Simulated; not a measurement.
## Two states of MgCrNF6

```
Cr F Mg N
1.0
     5.31081   -0.11162    0.02052
    -2.75207    4.73445    0.03470
     0.08210   -3.07442    4.54989
Cr F Mg N
1 6 1 1
Direct
  0.99953 0.98035 0.01356
  0.25721 0.94749 0.80601
  0.87721 0.09404 0.75011
  0.66334 0.53735 0.78849
  0.75762 0.12393 0.23747
  0.14755 0.89307 0.23867
  0.35755 0.51413 0.24893
  0.49795 0.03136 0.50734
  0.68194 0.36449 0.10003
```

The numbers come from plane-wave PAW DFT: PBE, with U = 5.88 eV and J = 0.96 eV on Cr d (all-electron-ortho-atomic projectors), 420 eV, 4×5×4 (shifted by 0.5, 0.5, 0.5 steps) k points, fermi-dirac occupations (width 0.1 eV). Nothing was relaxed.

State A: Cr1 up, N9 down (collinear spin). State B: Cr1 up, N9 up (collinear spin).

**Question.** Compare the two self-consistent states.

**Answer.** They are level within 1 meV an atom.

```tsv
state	free energy (meV/atom)	largest moment in a small sphere (μB)	net moment (μB/cell)	gap on mesh (eV)	pressure (GPa)	largest force (eV/Å)
A	0.8	2.22	1.00	0.56	2.8	4.02
B	0.0	2.22	5.00	0.36	3.0	4.15
```

Origin: a cell with a point defect, so it need not be a known compound. Caveats: an odd or shifted mesh can miss the band edges, so this level's true gap may be smaller; atoms or cell far from equilibrium.

Cost: of two timed runs behind this (inputs of 9 atoms), the shorter needed 67 s of wall time and the longer 71 s, on 2 threads (processor not recorded). The program was a development build.
